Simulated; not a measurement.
**KCl (Sylvite): elastic constants**

This session takes KCl (Sylvite) and sets out to tighten the relaxation for response calculations and get the elastic tensor.

Program: an electronic-structure code. Level of theory: DFT PBEsol, scalar-relativistic, plane waves, PAW. These are calculated values, not measurements.

1 further run of the same task is left out (set aside as unsound or not needed).

**Experimental background.**

A printed reference work, data compilation reports, for a bulk crystal of KCl at 298.15 K: lattice constant a 6.29294 Å.

How close the calculation comes is told below.

### 1 The system as given

It takes space group Fm-3m (No. 225, cubic). The conventional cell has a = 6.243 Å, b = 6.243 Å, c = 6.243 Å, α = 90.00°, β = 90.00°, γ = 90.00°. K (site symmetry m-3m) is surrounded by 6 Cl at 3.12 Å. Around Cl (site symmetry m-3m) lie 6 K at 3.12 Å.

As a file:

```
CELL_PARAMETERS angstrom
0.00000 3.12128 3.12128
3.12128 0.00000 3.12128
3.12128 3.12128 0.00000
ATOMIC_POSITIONS crystal
K 0.00000 0.00000 0.00000
Cl 0.50000 0.50000 0.50000
```

This cell was relaxed beforehand with the same method: volume 30.41 Å³/atom, gap on the mesh 5.10 eV.

### 2 Tight relaxation for the response runs

The response runs start from a cell at rest, found with their own mesh and filling of the bands.

File input.yaml:

```yaml
crystal:
  lattice:
    - [0.0, 3.1212796353, 3.1212796353]
    - [3.1212796353, 0.0, 3.1212796353]
    - [3.1212796353, 3.1212796353, 0.0]
  atoms:
    - { symbol: K, position: [0.0, 0.0, 0.0] }
    - { symbol: Cl, position: [0.5, 0.5, 0.5] }
basis:
  ecutwfc: 420
kpoints:
  mp_grid: { grid: [6, 6, 6] }
hamiltonian:
  xc: pbesol
scf:
  occupations: { method: fixed }
output:
  forces: true
  stress: true
  eigenvalues: true
relax:
  adjacent_minimum: "off"
  f_tol: 0.001
  max_steps: 60
  cell: { stress_tol: 0.01 }
```

Run with:

```
$ dft run input.yaml --threads 1 --pin off --max-ram 2560MiB --backend cpu --events-out ev --progress --plain --runs-dir out
```

Standard output, shortened:

```text
Warning: RAYON_NUM_THREADS=1 ignored (pool sized by the plan → 1); use --threads N
[...]
Pseudopotentials: kind: paw
Pseudopotential: K, paw, valence charge 9, recommended cutoff 420 eV (normal), K.paw
Pseudopotential: Cl, paw, valence charge 7, recommended cutoff 420 eV (normal), Cl.paw
Functional definition: PBEsol
[...]
Crystal: 2 atoms, lattice volume = 60.817 Å³
Basis set: ecut = 420 eV, 1243 PW (Γ), exchange–correlation on 60×60×60 points (8 copies of the dense FFT grid, shifted against one another)
Bands: 12, of which v1, the nominal top of the filled ones, is band 8 counted from 1 (7 counted from 0)
Symmetry: 48 space group operations
Space group: Fm-3m (ITA 225), of the structure as read, at distance tolerance 3.9e-5 Å
k-points: 16 of 216
[...]
SCF iter   1: F=—  HF=-2580.744206 eV  |F-HF|=—  |Δ(HF+E_count)|=         —  Δρ=3.11e-3  dr2=7.87e-3  ethr=1.77e-3  ⟨swp⟩=4.4  Hψ=1033  notcnv=0  defer=29
[...]
relax step   1: F+E_penalty+E_count = -2580.74116681 eV  Δ(F+E_penalty+E_count) = +0.000e0 eV  max|allowed force component| = 5.999e-30 eV/Å  Δτ_max = 0.0000 Å  P = +0.010 GPa  Ω = 60.817 Å³  (6 SCF iters, dr2 threshold 1.00e-7 eV, accepted)
[...]
relax step   2: F+E_penalty+E_count = -2580.74116757 eV  Δ(F+E_penalty+E_count) = -7.623e-7 eV  max|allowed force component| = 2.777e-30 eV/Å  Δτ_max = 0.0000 Å  P = +0.005 GPa  Ω = 60.835 Å³  energy of the carried Pulay correction = -8.535e-8 eV  (4 SCF iters, dr2 threshold 2.62e-10 eV, accepted)
[...]
relax step   3: F+E_penalty+E_count = -2580.74116757 eV  Δ(F+E_penalty+E_count) = -1.228e-11 eV  max|allowed force component| = 2.161e-30 eV/Å  Δτ_max = 0.0000 Å  P = +0.005 GPa  Ω = 60.835 Å³  stress off target by 4.81e-3 GPa  SCF on the basis re-selected at this cell (its energy is not [...]
SCF converged after 5 iterations
Free energy (F): -2580.741168 eV
[...]
E sigma→0 (E₀):  -2580.741168 eV
Fermi energy:    0.946776 eV
[...]
--- Forces (eV/Å), atoms counted from 1 ---
  atom   1  K     -0.00000000    -0.00000000    -0.00000000
  atom   2  Cl     0.00000000    -0.00000000    -0.00000000
[...]
--- Stress (GPa, compression-positive) ---
        0.004810      -0.000000      -0.000000
       -0.000000       0.004810      -0.000000
       -0.000000      -0.000000       0.004810
  P = ⅓ Tr σ = 0.0048 GPa (0.048 kbar)
--- Band table (eV; the first three rows and the last of 16) ---
  k-point 0: bands = ["-26.0370", "-11.1721", "-9.5666", "-9.5666", "-9.5666", "0.9468", "0.9468", "0.9468", "6.0495", "9.2314", "9.2314", "9.2314"]
[...]
--- Relaxed structure (2 steps of the walk, 2 accepted, 1 SCFs on fresh bases) ---
  F+E_penalty+E_count = -2580.74116757 eV   max|allowed force component| = 2.161e-30 eV/Å   (the final SCF, on the basis selected at the relaxed cell)
  cell:  # Å, volume = 60.8354 Å³
    - [-5.73229353700754e-35, 3.1215874940749053, 3.1215874940749053]
    - [3.1215874940749053, -3.821529024671693e-35, 3.1215874940749053]
    - [3.1215874940749053, 3.1215874940749053, -9.553822561679232e-35]
  atoms:
    - { symbol: K, position: [-8.53641510273641e-38, 8.787486135169834e-38, 1.4311048848705158e-37] }
    - { symbol: Cl, position: [0.5, 0.5, 0.5] }
```

Wall time 2.5 s (1 thread of Arm Neoverse V2, shared host); peak memory 0.28 GiB.

The steps of the relaxation:

| step | energy from step 1 (eV/cell) | largest force component (eV/Å) | pressure (GPa) | volume (Å³) |
| --- | --- | --- | --- | --- |
| 1 | 0.0000 | 0.0000 | 0.01 | 60.82 |
| 2 | 0.0000 | 0.0000 | 0.00 | 60.84 |
| 3 | 0.0000 | 0.0000 | 0.00 | 60.84 |

Step 1 is the start. Step 3 repeats the geometry before it on a plane-wave basis chosen anew for that cell, so its energy need not be comparable with the rows above.

Lengths and angles in the start's conventional setting:

|  | before | after | change |
| --- | --- | --- | --- |
| a (Å) | 6.243 | 6.243 | 0.0 % |
| b (Å) | 6.243 | 6.243 | 0.0 % |
| c (Å) | 6.243 | 6.243 | 0.0 % |
| volume (Å³/atom) | 30.41 | 30.42 | 0.0 % |
| shortest distance (Å) | 3.121 | 3.122 | 0.0 % |
| space group (0.01 Å) | Fm-3m | Fm-3m | same |

Forces and stress were held to the start's 48 operations: a distortion of lower symmetry was not tested.

### 3 Elastic constants, atoms relaxed

File input.yaml:

```yaml
crystal:
  lattice:
    - [0.0, 3.1215874941, 3.1215874941]
    - [3.1215874941, 0.0, 3.1215874941]
    - [3.1215874941, 3.1215874941, 0.0]
  atoms:
    - { symbol: K, position: [0.0, 0.0, 0.0] }
    - { symbol: Cl, position: [0.5, 0.5, 0.5] }
basis:
  ecutwfc: 420
kpoints:
  mp_grid: { grid: [6, 6, 6] }
hamiltonian:
  xc: pbesol
scf:
  occupations: { method: fixed }
output:
  forces: true
  stress: true
  eigenvalues: true
elastic:
  mode: relaxed_ion
  stencil: two_point
```

Run with:

```
$ dft run input.yaml --threads 1 --pin off --max-ram 2560MiB --backend cpu --events-out ev --progress --plain --runs-dir out
```

Standard output, shortened:

```text
Warning: RAYON_NUM_THREADS=1 ignored (pool sized by the plan → 1); use --threads N
[...]
[... 4 set-up lines as earlier in the session ...]
[...]
Crystal: 2 atoms, lattice volume = 60.835 Å³
Basis set: ecut = 420 eV, 1243 PW (Γ), exchange–correlation on 60×60×60 points (8 copies of the dense FFT grid, shifted against one another)
Bands: 12, of which v1, the nominal top of the filled ones, is band 8 counted from 1 (7 counted from 0)
[... 2 set-up lines as earlier in the session ...]
k-points: 16 of 216
[...]
SCF iter   1: F=—  HF=-2580.744205 eV  |F-HF|=—  |Δ(HF+E_count)|=         —  Δρ=3.11e-3  dr2=7.87e-3  ethr=1.77e-3  ⟨swp⟩=4.4  Hψ=1033  notcnv=0  defer=29
[...]
  moduli (Voigt/Reuss/Hill, GPa): K = 18.46/18.46/18.46   G = 11.26/8.73/9.99   E = 25.40   ν = 0.271
  mechanically stable: yes (min eigenvalue of sym C = 6.45 GPa)
  strain η (Voigt 11):  stress-route row diagonal C_11 = 43.09 GPa, energy-path curvature d²(F+E_count+ΔE)/dδ²/Ω₀ = 43.09 GPa
         δ    σ_11 (GPa)             F (eV)   n_scf  n_hpsi   n_pw
    -2.000e-3      -0.0923       -2580.7411310       7    6824   1243   relax 0 steps, max|allowed force component| 3.45e-31 eV/Å
     2.000e-3       0.0801       -2580.7411388       5    5428   1243   relax 0 steps, max|allowed force component| 2.47e-32 eV/Å
  strain η (Voigt 23):  stress-route row diagonal C_44 = 6.45 GPa, energy-path curvature d²(F+E_count+ΔE)/dδ²/Ω₀ = 6.46 GPa
         δ    σ_23 (GPa)             F (eV)   n_scf  n_hpsi   n_pw
    -2.000e-3      -0.0129       -2580.7411627       7   10211   1243   relax 0 steps, max|allowed force component| 1.46e-29 eV/Å
     2.000e-3       0.0129       -2580.7411627       5    8310   1243   relax 0 steps, max|allowed force component| 8.28e-30 eV/Å
```

Run time: 6.6 s. Hardware: 1 thread of Arm Neoverse V2, shared host; peak memory 0.32 GiB.

What follows for a polycrystal (Hill averages; density 2.035 g/cm³):

| quantity | value |
| --- | --- |
| bulk modulus B | 18.5 GPa |
| shear modulus G | 10.0 GPa |
| B/G | 1.85 |
| universal anisotropy index | 1.45 |
| sound speeds v_l, v_t | 3952, 2216 m/s |
| Debye temperature Θ | 235 K |

Young's modulus by Cartesian direction:

```tsv
direction	E (GPa)
(1, 0, 0)	42
(0, 1, 0)	42
(0, 0, 1)	42
(1, 1, 0)	20
(1, 0, 1)	20
(0, 1, 1)	20
(1, 1, 1)	17
```

### 4 Outcome

```
                    quantity           value
 C11, C12, C44 (relaxed-ion)    43, 6, 6 GPa
B, G, E (Hill) (relaxed-ion)  18, 10, 25 GPa
 Poisson ratio (relaxed-ion)            0.27
           Debye temperature           235 K
```

What this shows: The tensor is positive definite (least eigenvalue 6 GPa), so the crystal resists every homogeneous strain. By Pugh's rule of thumb B/G = 1.85 (over 1.75) points to a ductile solid (a rule drawn from metals; insulators like this are brittle in practice); Young's modulus ranges from about 17 to 42 GPa with direction. Against the measured lattice constant a of KCl, 6.29294 Å (298.15 K; a printed reference work, data compilation), the calculated 6.243 Å is off by -0.8 %. That is the cell relaxed with PBEsol. The calculation is for a static lattice.
